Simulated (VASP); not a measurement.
# AlAs (P6_3/mmc) in VASP: a series of runs

One crystal, AlAs, is run at these levels: r2SCAN, PBE; tasks: single point.

All numbers are computed with VASP 6.6.1; they aren't measurements. Logs are shortened: lines on timing, memory, paths and dates and some standing lists are left out, and cuts for length are marked.

**1. The crystal as given**

It takes space group P6_3/mmc (No. 194, hexagonal). Conventional cell: a = 3.758 Å, b = 3.758 Å, c = 5.907 Å, α = 90.00°, β = 90.00°, γ = 120.00°. Around Al (site symmetry -3m) lie 6 As at 2.62 Å and 2 Al at 2.95 Å. As (site symmetry -6m2) has 6 Al at 2.62 Å as nearest neighbours.

The cell was built by a generator and needn't be a form met in nature.

**2. Single point, r2SCAN**

Input file POSCAR:

```
AlAs
1.0
    3.7579709011      0.0000000000      0.0000000000
   -1.8789854506      3.2544982670      0.0000000000
    0.0000000000      0.0000000000      5.9068880473
Al As
2 2
Direct
    0.0000000000      0.0000000000      0.0000000000
    0.0000000000      0.0000000000      0.5000000000
    0.3333333333      0.6666666667      0.2500000000
    0.6666666667      0.3333333333      0.7500000000
```

Input file INCAR.step1:

```
SYSTEM = AlAs
PREC     = Accurate       ! precision mode
ENCUT    = 520            ! plane-wave cutoff, eV
ISMEAR   = -1             ! smearing method
SIGMA    = 0.02           ! smearing width, eV
LREAL    = .False.        ! projectors in reciprocal space
LASPH    = .True.         ! aspherical terms in the spheres
NELM     = 100            ! most SCF steps
NBANDS   = 16             ! bands
GGA      = PE             ! functional
ALGO     = Normal         ! electronic algorithm
EDIFF    = 1E-4           ! SCF threshold, eV
LWAVE    = .True.         ! write WAVECAR
LCHARG   = .False.        ! write CHGCAR
```

Input file INCAR.step2:

```
SYSTEM = AlAs
PREC     = Accurate       ! precision mode
ENCUT    = 520            ! plane-wave cutoff, eV
EDIFF    = 1E-6           ! SCF threshold, eV
ISMEAR   = -1             ! smearing method
SIGMA    = 0.02           ! smearing width, eV
LREAL    = .False.        ! projectors in reciprocal space
LASPH    = .True.         ! aspherical terms in the spheres
NELM     = 100            ! most SCF steps
ALGO     = Normal         ! electronic algorithm
ISIF     = 2              ! what is computed and relaxed
LWAVE    = .False.        ! write WAVECAR
LCHARG   = .False.        ! write CHGCAR
METAGGA  = R2SCAN         ! meta-GGA
LMIXTAU  = .True.       
NBANDS   = 16             ! bands
ISTART   = 1
```

Input file KPOINTS:

```
regular mesh
0
Gamma
  12 12 4
  0 0 0
```

Potentials or basis: VASP PAW PBE potentials, release 64 (Al, As).

Command:

```
cat potpaw_PBE.64/Al/POTCAR potpaw_PBE.64/As/POTCAR > POTCAR
cp INCAR.step1 INCAR
mpirun -np 1 vasp_std > vasp.out
cp INCAR.step2 INCAR
mpirun -np 1 vasp_std > vasp.out
```

OUTCAR:

```text
SYSTEM = AlAs
   PREC = Accurate
   ENCUT = 520
   EDIFF = 1E-6
   ISMEAR = -1
   LREAL = .False.
   LASPH = .True.
   NELM = 100
   ISIF = 2
   METAGGA = R2SCAN
   ISTART = 1

 ion  position               nearest neighbor table
   1  0.000  0.000  0.000-   3 2.62   4 2.62   3 2.62   4 2.62   4 2.62   3 2.62   2 2.95   2 2.95

   2  0.000  0.000  0.500-   3 2.62   4 2.62   3 2.62   4 2.62   4 2.62   3 2.62   1 2.95   1 2.95

   3  0.333  0.667  0.250-   1 2.62   2 2.62   1 2.62   2 2.62   1 2.62   2 2.62
   4  0.667  0.333  0.750-   1 2.62   2 2.62   1 2.62   2 2.62   1 2.62   2 2.62

  LATTYP: Found a hexagonal cell.
 ALAT       =     3.7579709011
 C/A-ratio  =     1.5718291075

  Lattice vectors:

 A1 = (   3.7579709011,   0.0000000000,   0.0000000000)
 A2 = (  -1.8789854506,   3.2544982670,   0.0000000000)
 A3 = (   0.0000000000,   0.0000000000,   5.9068880473)

Analysis of symmetry for initial positions (statically):
=====================================================================
 Subroutine PRICEL returns:
 Original cell was already a primitive cell.

 Routine SETGRP: Setting up the symmetry group for a
 hexagonal supercell.

 Subroutine GETGRP returns: Found 24 space group operations
 (whereof 12 operations were pure point group operations)
 out of a pool of 24 trial point group operations.

The static configuration has the point symmetry D_3d.
 The point group associated with its full space group is D_6h.

Analysis of symmetry for dynamics (positions and initial velocities):
=====================================================================
 Subroutine PRICEL returns:
 Original cell was already a primitive cell.

 Routine SETGRP: Setting up the symmetry group for a
 hexagonal supercell.

 Subroutine GETGRP returns: Found 24 space group operations
 (whereof 12 operations were pure point group operations)
 out of a pool of 24 trial point group operations.

The dynamic configuration has the point symmetry D_3d.
 The point group associated with its full space group is D_6h.

 Subroutine INISYM returns: Found 24 space group operations
 (whereof 12 operations are pure point group operations),
 and found     1 'primitive' translations

----------------------------------------------------------------------------------------

                                     Primitive cell

  volume of cell :      72.2431

  direct lattice vectors                    reciprocal lattice vectors
     3.757970901  0.000000000  0.000000000     0.266101049  0.153633512  0.000000000
    -1.878985451  3.254498267  0.000000000     0.000000000  0.307267025  0.000000000
     0.000000000  0.000000000  5.906888047     0.000000000  0.000000000  0.169293881

  length of vectors
     3.757970901  3.757970901  5.906888047     0.307267025  0.307267025  0.169293881

  position of ions in fractional coordinates (direct lattice)
     0.000000000  0.000000000  0.000000000
     0.000000000  0.000000000  0.500000000
     0.333333333  0.666666667  0.250000000
     0.666666667  0.333333333  0.750000000

  ion indices of the primitive-cell ions
   primitive index   ion index
                 1           1
                 2           2
                 3           3
                 4           4

----------------------------------------------------------------------------------------

 KPOINTS: regular mesh

Automatic generation of k-mesh.
 Grid dimensions read from file:
 generate k-points for:   12   12    4

 Generating k-lattice:

  Cartesian coordinates                     Fractional coordinates (reciprocal lattice)
     0.022175087  0.012802793  0.000000000     0.083333333 -0.000000000  0.000000000
     0.000000000  0.025605585  0.000000000     0.000000000  0.083333333  0.000000000
     0.000000000  0.000000000  0.042323470     0.000000000  0.000000000  0.250000000

  Length of vectors
     0.025605585  0.025605585  0.042323470

  Shift w.r.t. Gamma in fractional coordinates (k-lattice)
     0.000000000  0.000000000  0.000000000

 Subroutine IBZKPT returns following result:
 ===========================================

 Found     57 irreducible k-points:

 Following reciprocal coordinates:
            Coordinates               Weight
  0.000000  0.000000  0.000000      1.000000
  0.083333 -0.000000  0.000000      6.000000
  0.166667 -0.000000  0.000000      6.000000
  0.250000  0.000000  0.000000      6.000000
  0.333333  0.000000  0.000000      6.000000
  0.416667  0.000000  0.000000      6.000000
[... 16 lines left out ...]
  0.250000  0.000000  0.250000     12.000000
  0.333333  0.000000  0.250000     12.000000
 [... further k-points ...]
   k-points           NKPTS =     57   k-points in BZ     NKDIM =     57   number of bands    NBANDS=     16
   number of dos      NEDOS =    301   number of ions     NIONS =      4
   total plane-waves  NPLWV =  37632
   dimension x,y,z NGX =    28 NGY =   28 NGZ =   48
   dimension x,y,z NGXF=    56 NGYF=   56 NGZF=   96
   ions per type =               2   2
   NGX,Y,Z   is equivalent  to a cutoff of  12.39, 12.39, 13.51 a.u.
   NGXF,Y,Z  is equivalent  to a cutoff of  24.77, 24.77, 27.02 a.u.
 SYSTEM =  AlAs
   PREC   = accura    normal or accurate (medium, high low for compatibility)
   ISTART =      1    job   : 0-new  1-cont  2-samecut
   ICHARG =      0    charge: 1-file 2-atom 10-const
   ISPIN  =      1    spin polarized calculation?
   LNONCOLLINEAR =      F non collinear calculations
   LSORBIT =      F    spin-orbit coupling
   LASPH  =      T    aspherical Exc in radial PAW
   ENCUT  =  520.0 eV  38.22 Ry    6.18 a.u.   6.99  6.99 10.98*2*pi/ulx,y,z
   NELM   =    100;   NELMIN=  2; NELMDL=  0     # of ELM steps
   EDIFF  = 0.1E-05   stopping-criterion for ELM
   LREAL  =      F    real-space projection
   EDIFFG = 0.1E-04   stopping-criterion for IOM
   NSW    =      0    number of steps for IOM
   IBRION =     -1    ionic relax: 0-MD 1-quasi-New 2-CG
   NFREE  =      0    steps in history (QN), initial steepest desc. (CG)
   ISIF   =      2    stress and relaxation
   ISYM   =      2    0-nonsym 1-usesym 2-fastsym
   POTIM  = 0.5000    time-step for ionic-motion
   TEBEG  =    0.0;   TEEND  =   0.0 temperature during run
   PSTRESS=    0.0 pullay stress
   NELECT =      16.0000    total number of electrons
   NUPDOWN=      -1.0000    fix difference up-down
   EMIN   =  10.00;   EMAX   =-10.00  energy-range for DOS
   EFERMI =   0.00;   METHOD = LEGACY
   ISMEAR =    -1;   SIGMA  =   0.02  broadening in eV -4-tet -1-fermi 0-gaus
   EFERMI_NEDOS =   21; number of points for ismear=-14 and -15
   IALGO  =     38    algorithm
   IMIX   =      4    mixing-type and parameters
     AMIX     =   0.40;   BMIX     =  1.00
     AMIX_MAG =   1.60;   BMIX_MAG =  1.00
  volume/ion in A,a.u.               =      18.06       121.88
  Fermi-wavevector in a.u.,A,eV,Ry     =   0.990488  1.871752 13.348233  0.981067
  Thomas-Fermi vector in A             =   2.122162
   LORBIT       =      0    0 simple, 1 ext, 2 COOP (PROOUT), +10 PAW based schemes
   METAGGA = R2SCAN    functional components
   LHFCALC =     F    Hartree Fock is set to
   AEXX    =    0.0000 exact exchange contribution
   IVDW    =     0    specifies the selected vdW correction
   LEPSILON=     F    determine dielectric tensor
   LRPA    =     F    only Hartree local field effects (RPA)
 non-spin polarized calculation
  energy-cutoff  :      520.00
  volume of cell :       72.24
 maximum number of plane-waves:      1958
 NGX is ok and might be reduce to    28
   NGX = 13   NGY = 13   NGZ = 21

 number of electron      16.0000001 magnetization

 Free energy of the ion-electron system (eV)
  ---------------------------------------------------
  ext. energy  EPLUGINS =         0.00000000
  ---------------------------------------------------
  free energy    TOTEN  =       -44.13105531 eV

  energy without entropy =      -44.13001515  energy(sigma->0) =      -44.13053523

 E-fermi :   6.4888     XC(G=0): -10.7563

 val. band max:        6.4774150724   @ k =   0.4167   0.1667   0.0000
 cond. band min:       6.5219360968   @ k =   0.1667  -0.0000   0.0000
 fundamental gap:      0.0445210243
 Fermi energy:         6.4888351367

 k-point     1 :       0.0000    0.0000    0.0000
  band No.  band energies     occupation
      1      -7.5373      2.00000
      2      -4.9339      2.00000
      3      -0.9868      2.00000
      4       5.8341      2.00000
      5       5.8341      2.00000
      6       6.0421      2.00000
[... 8 lines left out ...]
     15      12.3467      0.00000
     16      13.1678      0.00000

 k-point     2 :       0.0833   -0.0000    0.0000
  band No.  band energies     occupation
      1      -7.4488      2.00000
      2      -4.8746      2.00000
      3      -0.8875      2.00000
      4       4.7013      2.00000
      5       5.3139      2.00000
      6       5.5727      2.00000
[... 8 lines left out ...]
     15      12.5374      0.00000
     16      13.0512      0.00000

 k-point     3 :       0.1667   -0.0000    0.0000
  band No.  band energies     occupation
      1      -7.1865      2.00000
      2      -4.7085      2.00000
      3      -0.5908      2.00000
      4       3.0774      2.00000
      5       4.4610      2.00000
      6       4.6909      2.00000
[... 8 lines left out ...]
     15      12.7206      0.00000
     16      13.6773      0.00000

 k-point     4 :       0.2500    0.0000    0.0000
  band No.  band energies     occupation
      1      -6.7607      2.00000
      2      -4.4795      2.00000
      3      -0.1009      2.00000
      4       1.5725      2.00000
      5       3.2816      2.00000
      6       4.1484      2.00000
[... 8 lines left out ...]
     15      13.5582      0.00000
     16      13.7572      0.00000
[... 324 lines left out ...]
 k-point    22 :       0.1667   -0.0000    0.2500
  band No.  band energies     occupation
      1      -6.9520      2.00000
      2      -5.3170      2.00000
      3       0.4164      2.00000
      4       3.2447      2.00000
      5       4.0834      2.00000
      6       4.8922      2.00000
[... 8 lines left out ...]
     15      12.7558      0.00000
     16      13.7724      0.00000

 k-point    23 :       0.2500    0.0000    0.2500
  band No.  band energies     occupation
      1      -6.5356      2.00000
      2      -5.0091      2.00000
      3       0.5825      2.00000
      4       1.9394      2.00000
      5       2.8798      2.00000
      6       4.3714      2.00000
[... 8 lines left out ...]
     15      13.8519      0.00000
     16      14.3329      0.00000

 k-point    24 :       0.3333    0.0000    0.2500
  band No.  band energies     occupation
      1      -5.9897      2.00000
      2      -4.6808      2.00000
      3       0.0818      2.00000
      4       1.2431      2.00000
      5       2.2104      2.00000
      6       3.9713      2.00000
[... 8 lines left out ...]
     15      14.8904      0.00000
     16      15.4788      0.00000

 [... further k-points ...]

------------------------ aborting loop because EDIFF is reached ----------------------------------------

  FORCE on cell =-STRESS in cart. coord.  units (eV):
  Direction    XX          YY          ZZ          XY          YZ          ZX
  --------------------------------------------------------------------------------------
  -------------------------------------------------------------------------------------
  Total       -0.0115210     -0.0115210     -0.0422728      0.0000000     -0.0000000     -0.0000000
  in kB       -0.2555087     -0.2555087     -0.9375096      0.0000000     -0.0000000     -0.0000000
  external PRESSURE =      -0.4828423 kB  Pullay stress =       0.0000000 kB

 VOLUME and BASIS-vectors are now :
 -----------------------------------------------------------------------------
  energy-cutoff  :      520.00
  volume of cell :       72.24
      direct lattice vectors                 reciprocal lattice vectors
     3.757970901  0.000000000  0.000000000     0.266101049  0.153633512  0.000000000
    -1.878985451  3.254498267  0.000000000     0.000000000  0.307267025  0.000000000
     0.000000000  0.000000000  5.906888047     0.000000000  0.000000000  0.169293881

 POSITION                                       TOTAL-FORCE (eV/Angst)
 -----------------------------------------------------------------------------------
      0.00000      0.00000      0.00000        -0.000000      0.000000      0.000000
      0.00000      0.00000      2.95344        -0.000000      0.000000      0.000000
     -0.00000      2.16967      1.47672         0.000000      0.000000     -0.000000
      1.87899      1.08483      4.43017         0.000000      0.000000      0.000000
 -----------------------------------------------------------------------------------
    total drift:                                0.000000     -0.000000     -0.000000

  FREE ENERGIE OF THE ION-ELECTRON SYSTEM (eV)
  ---------------------------------------------------
  free  energy   TOTEN  =       -44.1310553149 eV

  energy  without entropy=      -44.1300151508  energy(sigma->0) =      -44.13053523
```

It took 100 s on 1 thread of Intel Xeon 6975P-C (Granite Rapids), shared host; peak memory 0.22 GiB.

Results:

```
Free energy            : -44.1311 eV
Pressure               : 0.0 GPa
Band gap on the k mesh : none (metal or under the smearing width)
```

Levels at points of the mesh, in eV from the Fermi level:
```tsv
k point	band 6	band 7	band 8	band 9	band 10	band 11
(0.00, 0.00, 0.00)	-0.45	-0.45	0.76	1.67	2.54	5.44
(0.50, 0.00, 0.00)	-3.55	-3.09	-0.49	1.36	2.04	3.15
(0.00, 0.00, 0.50)	-0.46	-0.46	-0.46	2.41	2.41	4.30
(0.50, 0.00, 0.50)	-2.16	-2.09	-2.09	1.39	1.39	3.30
```

Caveat: the PAW data sets were made with another functional, which shifts forces and pressure a little.

**3. Single point, PBE**

Input file INCAR:

```
SYSTEM = AlAs
PREC = Accurate
ENCUT = 520
EDIFF = 1E-6
ISMEAR = -1
SIGMA = 0.02
LREAL = .False.
LASPH = .True.
NELM = 60
ALGO = Normal
ISIF = 2
LWAVE = .False.
LCHARG = .False.
GGA = PE
NBANDS = 16
```

Input file KPOINTS:

```
Automatic mesh
0
Gamma
  12 12 4
  0 0 0
```

POSCAR is that of step 2.

Potentials or basis: VASP PAW PBE potentials, release 64 (Al, As).

Command:

```
cat potpaw_PBE.64/Al/POTCAR potpaw_PBE.64/As/POTCAR > POTCAR
mpirun -np 1 vasp_std > vasp.out
```

It took 21 s on 1 thread of Intel Xeon 6975P-C (Granite Rapids), shared host; peak memory 0.21 GiB.

Results (log left out):

```
Free energy            : -17.7844 eV
Pressure               : 2.6 GPa
Band gap on the k mesh : none (metal or under the smearing width)
```

Stress tensor (GPa, compression positive):
```
2.49 0.00 0.00
0.00 2.49 0.00
0.00 0.00 2.92
```

Levels at points of the mesh, in eV from the Fermi level:
| k point | band 6 | band 7 | band 8 | band 9 | band 10 | band 11 |
| --- | --- | --- | --- | --- | --- | --- |
| (0.00, 0.00, 0.00) | -0.38 | -0.38 | 0.78 | 1.22 | 2.21 | 5.10 |
| (0.50, 0.00, 0.00) | -3.49 | -2.89 | -0.39 | 1.10 | 1.83 | 2.78 |
| (0.00, 0.00, 0.50) | -0.36 | -0.36 | -0.36 | 2.09 | 2.09 | 4.01 |
| (0.50, 0.00, 0.50) | -2.00 | -1.97 | -1.97 | 1.10 | 1.10 | 3.02 |
